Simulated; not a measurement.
Space group Cmc2_1 (No. 36). a = 3.162 Å, b = 11.229 Å, c = 5.005 Å, α = 90.00°, β = 90.00°, γ = 90.00°
```tsv
atom	site	symmetry	x	y	z
Mo	4a	m..	0.0000	0.5935	0.9990
P	4a	m..	0.0000	0.9306	0.1174
P	4a	m..	0.0000	0.7980	0.8006
```

Equation of state of this MoP2 structure (not necessarily the ground state), with shape and atoms relaxed at each volume where symmetry leaves them free. It has no gap at any of these volumes. These are results of DFT PBE, scalar-relativistic, plane waves, PAW, not measurements.

Settings: cutoff 420 eV, Γ-centred mesh 10×10×6 on the computed 6-atom cell, Gaussian smearing of 0.10 eV; no spin polarisation.

| V (Å³/atom) | E − E(largest V) (meV/atom) | P (GPa) |
| --- | --- | --- |
| 13.030 | 74.65 | 28.53 |
| 13.475 | 8.11 | 19.74 |
| 13.919 | -35.74 | 12.14 |
| 14.363 | -60.03 | 5.59 |
| 14.807 | -67.50 | -0.02 |
| 15.251 | -60.58 | -4.80 |
| 15.696 | -41.41 | -8.87 |
| 16.288 | 0.00 | -13.33 |

**Question.** Fit a third-order Birch–Murnaghan equation, E = E0 + (9V0B0/16)·[(x − 1)³B0' + (x − 1)²(6 − 4x)] with x = (V0/V)^(2/3), to E(V).

**Answer.** V0 = 14.81 Å³/atom, B0 = 172 GPa, B0' = 4.2.

The cell was found from a structure generator's guess, not taken from experiment.

Of two of the runs behind this (PBE cell relaxation; inputs of 6 atoms), the shorter took 38 s of wall time and the longer 2 min, on one thread of Intel Xeon at 2.7 GHz. Launch command: `dft run input.yaml --threads 1 --pin off --max-ram 2560MiB --backend cpu --events-out ev --progress --plain --runs-dir out`. The hosts were shared, and the program was a development build.
